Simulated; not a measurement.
Computed with an electronic-structure code, DFT PBE, scalar-relativistic, plane waves, PAW. Settings: cutoff 420 eV, Γ-centred meshes spaced at most about 0.3 Å⁻¹, and about 0.25 Å⁻¹ or finer for metals (2π included), Gaussian smearing. No spin polarisation.

Temperature and zero-point effects are left out.

Question: Order these relaxed structures of HfCl5 by energy, lowest first, with the energy over the lowest of them.
A.

```cif
data_structure
_symmetry_space_group_name_H-M 'P-62m'
_symmetry_Int_Tables_number 189
_cell_length_a 8.1846
_cell_length_b 8.1846
_cell_length_c 3.1599
_cell_angle_alpha 90.000
_cell_angle_beta 90.000
_cell_angle_gamma 120.000
_cell_volume 183.31
loop_
_atom_site_label
_atom_site_type_symbol
_atom_site_symmetry_multiplicity
_atom_site_Wyckoff_symbol
_atom_site_fract_x
_atom_site_fract_y
_atom_site_fract_z
_atom_site_occupancy
Hf1 Hf 1 b 0.00000 0.00000 0.50000 1
Cl1 Cl 3 f 0.00000 0.76751 0.00000 1
Cl2 Cl 2 d 0.33333 0.66667 0.50000 1
```

B.

```cif
data_structure
_symmetry_space_group_name_H-M 'P6/mmm'
_symmetry_Int_Tables_number 191
_cell_length_a 5.6494
_cell_length_b 5.6494
_cell_length_c 8.7570
_cell_angle_alpha 90.000
_cell_angle_beta 90.000
_cell_angle_gamma 120.000
_cell_volume 242.04
loop_
_atom_site_label
_atom_site_type_symbol
_atom_site_symmetry_multiplicity
_atom_site_Wyckoff_symbol
_atom_site_fract_x
_atom_site_fract_y
_atom_site_fract_z
_atom_site_occupancy
Hf1 Hf 1 b 0.00000 0.00000 0.50000 1
Cl1 Cl 3 g 0.50000 0.00000 0.50000 1
Cl2 Cl 2 e 0.00000 0.00000 0.23335 1
```

Answer: B (0 meV/atom), A (37 meV/atom). Forms: B P6/mmm; A P-62m. Counting Cl atoms around Hf (those within 1.25 times the shortest such distance or 1.15 times the sum of covalent radii; a plus sign parts nearer from farther groups): B has Hf 2+6; A has Hf 6. Both come from invented guesses.

Weakly bound directions are ill-defined at this level, which has no dispersion term (P6/mmm, P-62m), and this can change margins and order among such cells. Spin–orbit coupling, which can matter for Hf, is left out. In P6/mmm, P-62m an odd number of electrons in the primitive cell allows no gap without spin; a larger cell or a magnetic state could open one. A magnetic state wasn't ruled out in cells without spin, among them P6/mmm, P-62m. Cells relaxed within their symmetry can be saddle points. Some candidate types were left out of the draw beforehand, so a known form may be missing.
